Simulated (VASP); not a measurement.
SnGe, 4 atoms in the cell. The structure is hexagonal, space group P6_3mc (No. 186). Conventional cell: a = 4.290 Å, b = 4.290 Å, c = 7.020 Å, α = 90.00°, β = 90.00°, γ = 120.00°. Sn (site symmetry 3m) has 4 Ge at 2.63 Å as nearest neighbours. Ge (site symmetry 3m) has 4 Sn at 2.63 Å as nearest neighbours. The cell was built by a generator and needn't be a form met in nature.

* Program: VASP 6.6.1
* Task: relaxation of cell and atoms
* Functional: PBE
* Potentials or basis: VASP PAW PBE potentials, release 64 (Sn_d, Ge_d)
* Cutoff: 520 eV
* k mesh: 6 × 6 × 3
* Occupations: gaussian, width 0.15 eV
* Spin: no spin polarisation
* Further INCAR settings: PREC = Normal; ALGO = Fast; EDIFF = 0.0001; IBRION = 2; EDIFFG = -0.08; NSW = 24; ISIF = 3

Potentials or basis: VASP PAW PBE potentials, release 64 (Sn_d, Ge_d).

The run is started by

```console
$ cat potpaw_PBE.64/Sn_d/POTCAR potpaw_PBE.64/Ge_d/POTCAR > POTCAR
$ mpirun -np 1 vasp_std > vasp.out
```

Hardware: 1 thread of Intel(R) Xeon(R) Platinum 8488C (Sapphire Rapids), on a shared host.

**Question.** Estimate the wall time of this run.

**Answer.** Run time: 41 s on 1 thread of Intel(R) Xeon(R) Platinum 8488C (Sapphire Rapids), on a shared host, peak memory 0.19 GiB. Counts: scf iterations 30, k points 14, ion steps 3.
